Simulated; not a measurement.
input.yaml

```yaml
crystal:
  lattice:
    - [-1.3991784598, 1.3991784598, 1.3991784598]
    - [1.3991784598, -1.3991784598, 1.3991784598]
    - [1.3991784598, 1.3991784598, -1.3991784598]
  atoms:
    - { symbol: Co, position: [0.0, 0.0, 0.0], spin: 2.046, spin_axis: [0, 0, 1] }
hamiltonian:
  xc: r2scan
  pseudopotentials:
    kind: paw_fr
    paw:
      Co: "pseudopotentials/Co.paw"
basis:
  ecutwfc: 500
  fft_grid_basis: typed
kpoints:
  mp_grid: { grid: [16, 16, 16], shift: [0, 0, 0] }
magnetization:
  noncollinear: true
  spin_orbit: true
scf:
  occupations: { method: fermi_dirac, width: 0.05 }
```

Output

```
Engine: dft, x86_64-unknown-linux-gnu
Pseudopotentials: kind: paw_fr
Pseudopotential: Co, paw_fr, valence charge 17, recommended cutoff 500 eV (meta_gga) 
Functional definition: r2SCAN
  parameter k0 = 0.174
  parameter k1 = 0.065
  parameter a1 = 4.9479
  exchange = r2scan_x(k0 = k0, k1 = k1, a1 = a1)
  correlation = r2scan_c
Crystal: 1 atoms, lattice volume = 10.957 Å³
Basis set: ecut = 500 eV, 321 PW (Γ), exchange–correlation on 72×72×72 points (64 copies of the dense FFT grid, shifted against one another)
Bands: 26, of which v1, the nominal top of the filled ones, is band 17 counted from 1 (16 counted from 0)
Symmetry: 8 space group operations + 8 with time reversal
Magnetic group: BNS 139.537 (UNI 1197), of the structure as read, at distance tolerance 2.2e-5 Å
k-points: 349 of 4096 (time reversal used)
Projection manifold: j_resolved (fully-relativistic pseudo-atomic orbitals)
Non-local potential: Co, projectors of the file, l = 0: 3, l = 1: 4, l = 2: 6, l = 3: 2
PAW form: soft (Blöchl's): semilocal exchange-correlation on the pseudo side does not see the compensation charge
PAW frozen core: Co, regenerated for the run's functional (the file was generated under x = pbe(κ = 0.804, μ = 0.2195149727645171), c = pbe(β = 0.06672455060314922))
PAW one-centre angular grid: Co, 590 points (default); XC on 224 Gauss nodes
Initial density: superposition of atomic densities (chi_scale 0.1, normalization cell)
Starting moments: Σ|m| = 2.046 μB on 1 of 1 site
Initial wavefunctions: pseudopotential atomic-orbital guess
Functional: x = r2scan, c = r2scan; τ floored in thin density (d = 2e-4 eV/Å³)
iter 1 solved again at ethr=5.15e-4 eV; its pass at ethr=3.10e-3 eV (dr2=8.76e-2 eV) is discarded
SCF iter   1: F=—  HF=-5129.757179 eV  |F-HF|=—  |Δ(HF+E_count)|=         —  Δρ=8.45e-2  dr2=8.93e-2  dr2_τ=4.18e-2  dr2_m=1.79e-1  ethr=5.15e-4  |M|=1.90e0 ∫|m|=1.94e0 μB  |m|>n=0.0e0 m-floor=0.0e0 τ_xc=0.0e0  β_m=1.00  ⟨swp⟩=1.8  Hψ=57712  notcnv=0
SCF iter   2: F=—  HF=-5129.962318 eV  |F-HF|=—  |Δ(HF+E_count)|=   2.05e-1  Δρ=2.44e-2  dr2=8.69e-3  dr2_τ=1.04e-3  dr2_m=1.50e-2  ethr=5.15e-4  |M|=1.87e0 ∫|m|=2.03e0 μB  |m|>n=0.0e0 m-floor=0.0e0 τ_xc=6.3e-4  β_m=1.00  ⟨swp⟩=3.0  Hψ=20371  notcnv=0  defer=9  κ⁻¹=1.0e0(r=1)
SCF iter   3: F=—  HF=-5130.035504 eV  |F-HF|=—  |Δ(HF+E_count)|=   7.32e-2  Δρ=1.86e-2  dr2=7.39e-3  dr2_τ=3.51e-4  dr2_m=5.28e-3  ethr=5.11e-5  |M|=1.88e0 ∫|m|=2.08e0 μB  |m|>n=0.0e0 m-floor=0.0e0 τ_xc=1.2e-3  β_m=1.00  ⟨swp⟩=2.4  Hψ=17446  notcnv=0  defer=689  κ⁻¹=1.5e-3(r=2)
SCF iter   4: F=—  HF=-5130.095526 eV  |F-HF|=—  |Δ(HF+E_count)|=   6.00e-2  Δρ=7.42e-3  dr2=2.29e-3  dr2_τ=3.62e-5  dr2_m=1.39e-3  ethr=4.34e-5  |M|=1.88e0 ∫|m|=2.11e0 μB  |m|>n=0.0e0 m-floor=0.0e0 τ_xc=1.8e-3  β_m=1.00  ⟨swp⟩=2.5  Hψ=17242  notcnv=0  defer=708  κ⁻¹=1.1e-4(r=3)
SCF iter   5: F=—  HF=-5130.128885 eV  |F-HF|=—  |Δ(HF+E_count)|=   3.34e-2  Δρ=6.06e-3  dr2=7.05e-4  dr2_τ=3.93e-5  dr2_m=7.18e-4  ethr=1.35e-5  |M|=1.89e0 ∫|m|=2.13e0 μB  |m|>n=0.0e0 m-floor=0.0e0 τ_xc=2.2e-3  β_m=1.00  ⟨swp⟩=2.0  Hψ=17134  notcnv=0  defer=721  κ⁻¹=4.5e-6(r=4)
SCF iter   6: F=—  HF=-5130.151728 eV  |F-HF|=—  |Δ(HF+E_count)|=   2.28e-2  Δρ=3.51e-3  dr2=6.20e-4  dr2_τ=2.21e-5  dr2_m=2.61e-4  ethr=4.15e-6  |M|=1.90e0 ∫|m|=2.14e0 μB  |m|>n=0.0e0 m-floor=0.0e0 τ_xc=2.5e-3  β_m=1.00  ⟨swp⟩=2.0  Hψ=16941  notcnv=0  defer=723  κ⁻¹=8.8e-7(r=5)
SCF iter   7: F=—  HF=-5130.164705 eV  |F-HF|=—  |Δ(HF+E_count)|=   1.30e-2  Δρ=2.71e-3  dr2=1.42e-4  dr2_τ=6.37e-6  dr2_m=8.65e-5  ethr=3.64e-6  |M|=1.90e0 ∫|m|=2.14e0 μB  |m|>n=0.0e0 m-floor=0.0e0 τ_xc=2.7e-3  β_m=1.20  ⟨swp⟩=2.0  Hψ=16234  notcnv=0  defer=723
Mixer restart at iter 7: flushing history
spin-set hold released at iteration 7 (site moments contracting): the magnetisation degrees of freedom join the quasi-Newton model from the next iteration; the mixer history was flushed
SCF iter   8: F=—  HF=-5130.172692 eV  |F-HF|=—  |Δ(HF+E_count)|=   7.99e-3  Δρ=2.62e-3  dr2=1.18e-4  dr2_τ=5.15e-6  dr2_m=2.93e-5  ethr=8.37e-7  |M|=1.90e0 ∫|m|=2.15e0 μB  |m|>n=0.0e0 m-floor=0.0e0 τ_xc=2.9e-3  β_m=1.20  ⟨swp⟩=2.0  Hψ=14493  notcnv=0  defer=723  κ⁻¹=1.0e0(r=1)
SCF iter   9: F=—  HF=-5130.180924 eV  |F-HF|=—  |Δ(HF+E_count)|=   8.23e-3  Δρ=2.26e-3  dr2=9.03e-5  dr2_τ=3.96e-6  dr2_m=9.32e-6  ethr=6.92e-7  |M|=1.90e0 ∫|m|=2.15e0 μB  |m|>n=0.0e0 m-floor=0.0e0 τ_xc=3.1e-3  β_m=1.20  ⟨swp⟩=2.0  Hψ=16131  notcnv=0  defer=719  κ⁻¹=2.5e-1(r=2)
SCF iter  10: F=—  HF=-5130.184522 eV  |F-HF|=—  |Δ(HF+E_count)|=   3.60e-3  Δρ=1.03e-3  dr2=1.83e-5  dr2_τ=1.20e-6  dr2_m=7.53e-6  ethr=5.31e-7  |M|=1.91e0 ∫|m|=2.16e0 μB  |m|>n=0.0e0 m-floor=0.0e0 τ_xc=3.5e-3  β_m=1.20  ⟨swp⟩=2.3  Hψ=17510  notcnv=0  defer=719  κ⁻¹=3.5e-2(r=3)
SCF iter  11: F=—  HF=-5130.185003 eV  |F-HF|=—  |Δ(HF+E_count)|=   4.81e-4  Δρ=3.26e-4  dr2=2.41e-6  dr2_τ=1.27e-7  dr2_m=1.35e-6  ethr=1.08e-7  |M|=1.91e0 ∫|m|=2.16e0 μB  |m|>n=0.0e0 m-floor=0.0e0 τ_xc=3.5e-3  β_m=1.20  ⟨swp⟩=2.0  Hψ=15131  notcnv=0  defer=736  κ⁻¹=2.1e-2(r=4)
SCF iter  12: F=—  HF=-5130.184776 eV  |F-HF|=—  |Δ(HF+E_count)|=   2.27e-4  Δρ=2.39e-4  dr2=2.23e-7  dr2_τ=4.92e-8  dr2_m=1.47e-6  ethr=1.42e-8  |M|=1.91e0 ∫|m|=2.16e0 μB  |m|>n=0.0e0 m-floor=0.0e0 τ_xc=3.5e-3  β_m=1.20  ⟨swp⟩=2.1  Hψ=14491  notcnv=0  defer=736  κ⁻¹=2.6e-3(r=5)
SCF iter  13: F=—  HF=-5130.185244 eV  |F-HF|=—  |Δ(HF+E_count)|=   4.68e-4  Δρ=3.34e-5  dr2=6.27e-8  dr2_τ=1.77e-9  dr2_m=1.25e-8  ethr=5.88e-10  |M|=1.91e0 ∫|m|=2.16e0 μB  |m|>n=0.0e0 m-floor=0.0e0 τ_xc=3.4e-3  β_m=1.20  ⟨swp⟩=4.1  Hψ=28292  notcnv=0  κ⁻¹=7.2e-5(r=6)
SCF iter  14: F=—  HF=-5130.185232 eV  |F-HF|=—  |Δ(HF+E_count)|=   1.24e-5  Δρ=1.04e-4  dr2=1.31e-7  dr2_τ=2.63e-9  dr2_m=2.71e-7  ethr=3.69e-10  |M|=1.91e0 ∫|m|=2.16e0 μB  |m|>n=0.0e0 m-floor=0.0e0 τ_xc=3.4e-3  β_m=1.20  ⟨swp⟩=3.3  Hψ=22589  notcnv=0  κ⁻¹=6.4e-5(r=7)
SCF iter  15: F=—  HF=-5130.185245 eV  |F-HF|=—  |Δ(HF+E_count)|=   1.35e-5  Δρ=1.20e-5  dr2=1.03e-8  dr2_τ=1.67e-10  dr2_m=3.70e-9  ethr=3.69e-10  |M|=1.91e0 ∫|m|=2.16e0 μB  |m|>n=0.0e0 m-floor=0.0e0 τ_xc=3.4e-3  β_m=1.20  ⟨swp⟩=1.1  Hψ=27961  notcnv=0  κ⁻¹=1.1e-5(r=8)
SCF iter  16: F=-5130.185246 eV  HF=-5130.185246 eV  |F-HF|=6.34e-9  |Δ(HF+E_count)|=   4.44e-7  Δρ=3.19e-6  dr2=3.57e-11  dr2_τ=4.76e-12  dr2_m=2.56e-10  ethr=6.03e-11  |M|=1.91e0 ∫|m|=2.16e0 μB  |m|>n=0.0e0 m-floor=0.0e0 τ_xc=3.4e-3  ⟨swp⟩=3.0  Hψ=22374  notcnv=0
SCF 1 converged in 16 iterations: F = -5130.185246 eV  dr2 = 3.57e-11
SCF converged after 16 iterations
Stability not checked: this state was not tested for a lower state beside it, because the mixer in use, unlike msr1, does not test its closes by its own steps (another_mixer; see scf.mixing.algorithm and scf.lower_state_search)
Magnetization: |M| = 1.9077 μB,  M = (+0.0000, -0.0000, +1.9077) μB
Absolute magnetization: 2.1584 μB (∫|m|, with the PAW one-centre terms)
  site 0: m = (+0.0000, -0.0000, +2.0235) μB, |m| = 2.0235 μB  (R = 1.00 Å)
Free energy (F): -5130.185246 eV
Harris-Foulkes:  -5130.185246 eV  (|F-HF|=6.34e-9)
Internal energy: -5130.178545 eV  (E = F + TS)
E sigma→0 (E₀):  -5130.181895 eV
Entropy (-TS):   -0.006700 eV (-6.700 meV/atom)
Fermi energy:    19.048073 eV
--- Per-component energies (eV) ---
  E_band       = -273.474786
  E_kinetic    = 453.036727
  E_local      = -2845.721272  (includes V_loc(G=0)·N_el)
  E_nonlocal   = 456.135935
  E_hartree    = 1192.358595
  E_xc         = -157.550019
  E_vxc        = -229.746164  (∫ρ·V_xc dr)
  E_paw        = -1522.151611  (= ΣΔE_a)
  E_vpaw       = -506.574327  (= ΣTr[D̂ρ^β])
  E_aug_tail   = 0.000033  (compensation charges beyond the density's cutoff)
  E_vtau       = 14.676787  (kinetic-family band-sum trace: ∫τ·v_τ [+ j·A + Jᵃ·Aᵃ] dr)
  E_ewald      = -2705.991676
  E_core_change = -0.295258  (= ΣΔE_core)
  E_smearing   = -0.006700  (= −TS)
  E_closure    = 0.000000  (closes the sum)
  Σ components = -5130.185246   (vs F -5130.185246, Δ=0.00e0)
```

Launched by

```sh
dft run input.yaml --threads 1 --pin off --max-ram 3584MiB --backend cpu --events-out ev --progress --plain --runs-dir out
```

On 1 thread of Intel(R) Xeon(R) Platinum 8259CL CPU @ 2.50GHz (Skylake/Cascade Lake) (shared host) this took about 95 s of wall time and 94 s of CPU time.
